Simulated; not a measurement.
Two states of VClO

```
CELL_PARAMETERS angstrom
7.74554 0.00000 0.00000
-0.06032 -3.52488 0.00000
0.00000 0.00000 18.91780
ATOMIC_POSITIONS crystal
V 0.07826 0.51460 0.44931
V 0.94293 0.00785 0.54665
O 0.94622 0.00867 0.45261
O 0.06529 0.49283 0.54522
Cl 0.31721 0.99202 0.45061
Cl 0.71455 0.47386 0.55069
```

Level: PBE, with U_eff = 2.46 eV on V d (all-electron-ortho-atomic projectors), dipole correction along c with an applied field of 0.267 V/Å; 420 eV; 3×5×1 (shifted by 0.5, 0, 0 steps) mesh; fermi-dirac occupations (width 0.0714 eV); the program, fixed geometry.

State A: V1 up, V2 up (collinear spin). State B: V1 up, V2 down (collinear spin).

**Question.** Compare the two self-consistent states.

**Answer.** State A is lower by 8.2 meV an atom at zero smearing.

```
state  free energy (meV/atom)  largest moment in a small sphere (μB)  net moment (μB/cell)  gap on mesh (eV)  pressure (GPa)  largest force (eV/Å)
    A                     0.0                                   1.50                  4.00              1.14             0.2                  2.67
    B                     8.3                                   1.35                  0.00              1.38             0.2                  2.59
```

Origin: a slab in vacuum, so it need not be a known compound. Caveats: the exchange-correlation potential is rough where the density is thin; an odd or shifted mesh can miss the band edges, so this level's true gap may be smaller; atoms or cell far from equilibrium; stress is the mean over slab and vacuum.

Of two timed runs behind this (inputs of 6 atoms), the shorter took 37 s of wall time and the longer 43 s, on one thread of Arm Neoverse V2. Launch command: `dft run input.yaml --threads 1 --pin off --max-ram 2560MiB --backend cpu --events-out ev --progress --plain --runs-dir out`. The hosts were shared, so the times are rough. The program was a development build.
